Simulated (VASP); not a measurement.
# B3N2 (Pm-3m) in VASP: a series of runs, part 2 of 2

VASP 6.6.1. Earlier steps stand in the parts before.

## 4. Single point, PBE (random cell by space group and Wyckoff sites (Pm-3m, No. 221))

Input file INCAR:

```
SYSTEM = B3N2
ALGO = Normal ; EDIFF = 1E-6
ENCUT = 520 ; GGA = PE
ISIF = 2 ; ISMEAR = 0
LASPH = .TRUE. ; LCHARG = .FALSE.
LREAL = .FALSE. ; LWAVE = .FALSE.
NBANDS = 18 ; NELM = 100
PREC = Accurate ; SIGMA = 0.1
```

Input file KPOINTS:

```
k-points
0
G
  6 6 6
  0 0 0
```

Input file POSCAR:

```
B3N2
1.0
    3.7060998300      0.0000000000      0.0000000000
    0.0000000000      3.7060998300      0.0000000000
    0.0000000000      0.0000000000      3.7060998300
B N
3 2
Direct
    0.0000000000      0.5000000000      0.5000000000
    0.5000000000      0.0000000000      0.5000000000
    0.5000000000      0.5000000000      0.0000000000
    0.0000000000      0.0000000000      0.0000000000
    0.5000000000      0.5000000000      0.5000000000
```

Potentials or basis: VASP PAW PBE potentials, release 64 (B, N).

Command:

```console
cat potpaw_PBE.64/B/POTCAR potpaw_PBE.64/N/POTCAR > POTCAR
mpirun -np 1 vasp_std > vasp.out
```

OUTCAR:

```text
SYSTEM = B3N2
   EDIFF = 1E-6
   ENCUT = 520
   GGA = PE
   ISIF = 2
   ISMEAR = 0
   LASPH = .TRUE.
   LREAL = .FALSE.
   NELM = 100
   PREC = Accurate

 ion  position               nearest neighbor table
   1  0.000  0.500  0.500-   5 1.85   5 1.85
   2  0.500  0.000  0.500-   5 1.85   5 1.85
   3  0.500  0.500  0.000-   5 1.85   5 1.85
   4  0.000  0.000  0.000-
   5  0.500  0.500  0.500-   1 1.85   2 1.85   3 1.85   3 1.85   2 1.85   1 1.85

  LATTYP: Found a simple cubic cell.
 ALAT       =     3.7060998300

  Lattice vectors:

 A1 = (   3.7060998300,   0.0000000000,   0.0000000000)
 A2 = (   0.0000000000,   3.7060998300,   0.0000000000)
 A3 = (   0.0000000000,   0.0000000000,   3.7060998300)

Analysis of symmetry for initial positions (statically):
=====================================================================
 Subroutine PRICEL returns:
 Original cell was already a primitive cell.

 Routine SETGRP: Setting up the symmetry group for a
 simple cubic supercell.

 Subroutine GETGRP returns: Found 48 space group operations
 (whereof 48 operations were pure point group operations)
 out of a pool of 48 trial point group operations.

The static configuration has the point symmetry O_h .

Analysis of symmetry for dynamics (positions and initial velocities):
=====================================================================
 Subroutine PRICEL returns:
 Original cell was already a primitive cell.

 Routine SETGRP: Setting up the symmetry group for a
 simple cubic supercell.

 Subroutine GETGRP returns: Found 48 space group operations
 (whereof 48 operations were pure point group operations)
 out of a pool of 48 trial point group operations.

The dynamic configuration has the point symmetry O_h .

 Subroutine INISYM returns: Found 48 space group operations
 (whereof 48 operations are pure point group operations),
 and found     1 'primitive' translations

----------------------------------------------------------------------------------------

                                     Primitive cell

  volume of cell :      50.9039

  direct lattice vectors                    reciprocal lattice vectors
     3.706099830  0.000000000  0.000000000     0.269825435  0.000000000  0.000000000
     0.000000000  3.706099830  0.000000000     0.000000000  0.269825435  0.000000000
     0.000000000  0.000000000  3.706099830     0.000000000  0.000000000  0.269825435

  length of vectors
     3.706099830  3.706099830  3.706099830     0.269825435  0.269825435  0.269825435

  position of ions in fractional coordinates (direct lattice)
     0.000000000  0.500000000  0.500000000
     0.500000000  0.000000000  0.500000000
     0.500000000  0.500000000  0.000000000
     0.000000000  0.000000000  0.000000000
     0.500000000  0.500000000  0.500000000

  ion indices of the primitive-cell ions
   primitive index   ion index
                 1           1
                 2           2
                 3           3
                 4           4
                 5           5
[... 21 lines left out ...]

 Subroutine IBZKPT returns following result:
 ===========================================

 Found     20 irreducible k-points:

 Following reciprocal coordinates:
            Coordinates               Weight
  0.000000  0.000000  0.000000      1.000000
  0.166667  0.000000  0.000000      6.000000
  0.333333  0.000000  0.000000      6.000000
  0.500000  0.000000  0.000000      3.000000
  0.166667  0.166667  0.000000     12.000000
  0.333333  0.166667  0.000000     24.000000
[... 12 lines left out ...]
  0.500000  0.500000  0.333333      6.000000
  0.500000  0.500000  0.500000      1.000000
   k-points           NKPTS =     20   k-points in BZ     NKDIM =     20   number of bands    NBANDS=     18
   number of dos      NEDOS =    301   number of ions     NIONS =      5
   total plane-waves  NPLWV =  21952
   dimension x,y,z NGX =    28 NGY =   28 NGZ =   28
   dimension x,y,z NGXF=    56 NGYF=   56 NGZF=   56
   ions per type =               3   2
   NGX,Y,Z   is equivalent  to a cutoff of  12.56, 12.56, 12.56 a.u.
   NGXF,Y,Z  is equivalent  to a cutoff of  25.12, 25.12, 25.12 a.u.
 SYSTEM =  B3N2
   PREC   = accura    normal or accurate (medium, high low for compatibility)
   ISTART =      0    job   : 0-new  1-cont  2-samecut
   ICHARG =      2    charge: 1-file 2-atom 10-const
   ISPIN  =      1    spin polarized calculation?
   LNONCOLLINEAR =      F non collinear calculations
   LSORBIT =      F    spin-orbit coupling
   LASPH  =      T    aspherical Exc in radial PAW
   ENCUT  =  520.0 eV  38.22 Ry    6.18 a.u.   6.89  6.89  6.89*2*pi/ulx,y,z
   NELM   =    100;   NELMIN=  2; NELMDL= -5     # of ELM steps
   EDIFF  = 0.1E-05   stopping-criterion for ELM
   LREAL  =      F    real-space projection
   EDIFFG = 0.1E-04   stopping-criterion for IOM
   NSW    =      0    number of steps for IOM
   IBRION =     -1    ionic relax: 0-MD 1-quasi-New 2-CG
   NFREE  =      0    steps in history (QN), initial steepest desc. (CG)
   ISIF   =      2    stress and relaxation
   ISYM   =      2    0-nonsym 1-usesym 2-fastsym
   POTIM  = 0.5000    time-step for ionic-motion
   TEBEG  =    0.0;   TEEND  =   0.0 temperature during run
   PSTRESS=    0.0 pullay stress
   NELECT =      19.0000    total number of electrons
   NUPDOWN=      -1.0000    fix difference up-down
   EMIN   =  10.00;   EMAX   =-10.00  energy-range for DOS
   EFERMI =   0.00;   METHOD = LEGACY
   ISMEAR =     0;   SIGMA  =   0.10  broadening in eV -4-tet -1-fermi 0-gaus
   EFERMI_NEDOS =   21; number of points for ismear=-14 and -15
   IALGO  =     38    algorithm
   IMIX   =      4    mixing-type and parameters
     AMIX     =   0.40;   BMIX     =  1.00
     AMIX_MAG =   1.60;   BMIX_MAG =  1.00
  volume/ion in A,a.u.               =      10.18        68.70
  Fermi-wavevector in a.u.,A,eV,Ry     =   1.178715  2.227449 18.903523  1.389370
  Thomas-Fermi vector in A             =   2.315039
   LORBIT       =      0    0 simple, 1 ext, 2 COOP (PROOUT), +10 PAW based schemes
   GGA     = PE    functional components
   LHFCALC =     F    Hartree Fock is set to
   AEXX    =    0.0000 exact exchange contribution
   IVDW    =     0    specifies the selected vdW correction
   LEPSILON=     F    determine dielectric tensor
   LRPA    =     F    only Hartree local field effects (RPA)
 non-spin polarized calculation
 Gauss-broadening in eV      SIGMA  =   0.10
  energy-cutoff  :      520.00
  volume of cell :       50.90
 maximum number of plane-waves:      1406
 NGX is ok and might be reduce to    28
   NGX = 13   NGY = 13   NGZ = 13

 number of electron      18.9999998 magnetization

 Free energy of the ion-electron system (eV)
  ---------------------------------------------------
  ext. energy  EPLUGINS =         0.00000000
  ---------------------------------------------------
  free energy    TOTEN  =       -23.14558378 eV

  energy without entropy =      -23.11445591  energy(sigma->0) =      -23.13001984

 E-fermi :   4.0474     XC(G=0): -10.7473

 val. band max:        4.0334331440   @ k =   0.3333   0.1667   0.0000
 cond. band min:       4.0611137334   @ k =   0.1667   0.1667   0.1667
 fundamental gap:      0.0276805894
 Fermi energy:         4.0474499207

 k-point     1 :       0.0000    0.0000    0.0000
  band No.  band energies     occupation
      1     -14.0440      2.00000
      2      -8.8221      2.00000
      3      -3.7863      2.00000
      4      -3.7863      2.00000
      5      -3.7863      2.00000
      6       1.0170      2.00000
[... 397 lines left out ...]
      5      -4.7680      2.00000
      6      -0.9068      2.00000
[... 10 lines left out ...]
     17       9.7150      0.00000
     18      10.2704      0.00000

------------------------ aborting loop because EDIFF is reached ----------------------------------------

  FORCE on cell =-STRESS in cart. coord.  units (eV):
  Direction    XX          YY          ZZ          XY          YZ          ZX
  --------------------------------------------------------------------------------------
  -------------------------------------------------------------------------------------
  Total       -9.1625570     -9.1625570     -9.1625570     -0.0000000     -0.0000000      0.0000000
  in kB     -288.3871676   -288.3871676   -288.3871676     -0.0000000     -0.0000000      0.0000000
  external PRESSURE =    -288.3871676 kB  Pullay stress =       0.0000000 kB

 VOLUME and BASIS-vectors are now :
 -----------------------------------------------------------------------------
  energy-cutoff  :      520.00
  volume of cell :       50.90
      direct lattice vectors                 reciprocal lattice vectors
     3.706099830  0.000000000  0.000000000     0.269825435  0.000000000  0.000000000
     0.000000000  3.706099830  0.000000000     0.000000000  0.269825435  0.000000000
     0.000000000  0.000000000  3.706099830     0.000000000  0.000000000  0.269825435

 POSITION                                       TOTAL-FORCE (eV/Angst)
 -----------------------------------------------------------------------------------
      0.00000      1.85305      1.85305         0.000000      0.000000      0.000000
      1.85305      0.00000      1.85305         0.000000      0.000000      0.000000
      1.85305      1.85305      0.00000         0.000000      0.000000      0.000000
      0.00000      0.00000      0.00000         0.000000      0.000000      0.000000
      1.85305      1.85305      1.85305         0.000000      0.000000      0.000000
 -----------------------------------------------------------------------------------
    total drift:                                0.000000      0.000000      0.000000

  FREE ENERGIE OF THE ION-ELECTRON SYSTEM (eV)
  ---------------------------------------------------
  free  energy   TOTEN  =       -23.1455837807 eV

  energy  without entropy=      -23.1144559063  energy(sigma->0) =      -23.13001984
```

It took 14 s on 1 thread of Intel Xeon Platinum 8559C (Emerald Rapids), shared host; peak memory 0.15 GiB.

Results:

| Property | Result |
| --- | --- |
| Free energy | -23.1456 eV |
| Pressure | -28.8 GPa |
| Band gap on the k mesh | none (metal or under the smearing width) |

Caveat: the pressure on the cell as given is tens of GPa.

## 5. Summary

| task | cell | k mesh | cutoff (eV) | gap on the mesh (eV) | pressure (GPa) |
| --- | --- | --- | --- | --- | --- |
| single point | random cell by space group and Wyckoff sites (Pm-3m, No. 221) | 12 × 12 × 12 | 520 | none | -0.2 |
| relaxation of cell and atoms | relaxed from: random cell by space group and Wyckoff sites (Pm-3m, No. 221) | 12 × 12 × 12 | 600 | none | 0.0 |
| single point | random cell by space group and Wyckoff sites (Pm-3m, No. 221) | 6 × 6 × 6 | 520 | none | -28.8 |

Alike in all rows: level PBE; potentials or basis VASP PAW PBE potentials, release 64 (B, N); no spin polarisation; smearing gaussian 0.1 eV.

Caveats: the pressure on the cell as given is tens of GPa (some runs).

Absolute energies hang on the potentials; compare differences alone.
